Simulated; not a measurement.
**All-electron card of CsBr**

```
CELL_PARAMETERS angstrom
6.24391 0.00000 0.00000
-3.12196 5.40739 0.00000
0.00000 0.00000 7.32538
ATOMIC_POSITIONS crystal
Cs 0.33333 0.66667 0.93802
Cs 0.66667 0.33333 0.43802
Br 0.33333 0.66667 0.43798
Br 0.66667 0.33333 0.93798
```

Atoms are numbered in the order listed.

The conventional cell has a = 6.244 Å, b = 6.244 Å, c = 7.325 Å, α = 90.00°, β = 90.00°, γ = 120.00°. Around Cs (atom 1) lie 5 Br at 3.60 to 3.66 Å. Br (atom 3) has 5 Cs at 3.60 to 3.66 Å as nearest neighbours.

The cell was built from the wurtzite type and relaxed in the same program, and has space group P6_3/mmc; it needn't be a known or the stable phase. The relaxation left the symmetry of that type.

No spin–orbit coupling, which matters for the heavy atoms here.

Levels of theory: DFT, PBE, all-electron LAPW, scalar-relativistic; DFT, PBE, PAW with the program's default frozen-core files, scalar-relativistic; DFT, PBE, all-electron PAW with datasets made for the crystal, scalar-relativistic.

For LAPW: a Γ-centred 8×8×5 k mesh, Fermi–Dirac smearing of 0.05 eV, basis error target 1 meV/atom, no spin polarisation. PAW takes a cutoff of 420 eV at this cell. The crystal-made all-electron datasets (AE datasets) take a cutoff of 160 eV at this cell. The runs share mesh, smearing and spin set-up. Values come from LAPW unless marked.

No spin–orbit coupling: at heavy atoms the gradients can be off by tens of per cent for that reason.

| Property | Result |
| --- | --- |
| Band gap | 4.05 eV, direct at Γ |
| Löwdin charges (with 0.13 e of the cell spilling out of the atomic basis, so their sizes and signs hang on that basis) | Cs1 0.81, Br3 -0.74 e |
| Volume per atom | 417.3 bohr³ |
| Pressure at this cell | 0.1 kbar |

(1) Bader charges (from the PAW run): what does the calculation give?

(2) Predict this quantity. Field gradients Vzz (crystal-made datasets).

Results:

(1) Cs1 +0.83, Br3 -0.83 e.

(2) Cs1 -1.65 (η = 0.00), Br3 0.20 (η = 0.00) in 10²¹ V/m².

Cost: 3 timed runs behind this (inputs of 4 atoms) needed 37 to 76 s of wall time each, on one thread of Arm Neoverse V2. Launch command: `dft run input.yaml --threads 1 --pin off --max-ram 3072MiB --backend cpu --events-out ev --progress --plain --runs-dir out`. The hosts were shared, so the times are rough. The program was a development build.
